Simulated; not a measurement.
**A failing elastic run on NaF at 3.8 GPa**

Level of theory: DFT LDA, scalar-relativistic, plane waves, PAW.

Launched with:
```bash
dft run input.yaml --threads 1 --pin off --max-ram 1228MiB --backend cpu --events-out ev --progress --plain --runs-dir out
```

Input (bare energies are in eV):
```yaml
crystal:
  lattice:
    - [0.0, 2.2111, 2.2111]
    - [2.2111, 0.0, 2.2111]
    - [2.2111, 2.2111, 0.0]
  atoms:
    - { symbol: Na, position: [0.0, 0.0, 0.0] }
    - { symbol: F, position: [0.5, 0.5, 0.5] }
basis:
  ecutwfc: 420
kpoints:
  mp_grid: { grid: [10, 10, 10] }
hamiltonian:
  xc: lda
scf:
  occupations: { method: fixed }
  max_iter: 90
  mixing: { beta: 1.5 }
output:
  forces: true
  stress: true
  eigenvalues: true
elastic:
  mode: relaxed_ion
  stencil: two_point
```

The program ended with:
```
Error: invalid value for `scf.mixing.beta`: must be finite and in (0, 1]; got 1.5
```

Question: What in the input causes this, and what does a sound run give?

Answer: The cause is mixing β = 1.5. With this input instead (crystal left out)
```yaml
basis:
  ecutwfc: 420
kpoints:
  mp_grid: { grid: [10, 10, 10] }
hamiltonian:
  xc: lda
scf:
  occupations: { method: fixed }
output:
  forces: true
  stress: true
  eigenvalues: true
elastic:
  mode: relaxed_ion
  stencil: two_point
```
the run finishes and gives the elastic coefficients (GPa; two-point stencil, strain 0.002 and ions relaxed unless stated):
```json
{"setting": "reference run", "C11": "173.8", "C12": "30.3", "C44": "28.7"}
```
The cell is the ideal cubic rocksalt prototype.

Cost: 2 runs of about 0.24 core-minutes in all, on Arm Neoverse N1 (shared hosts).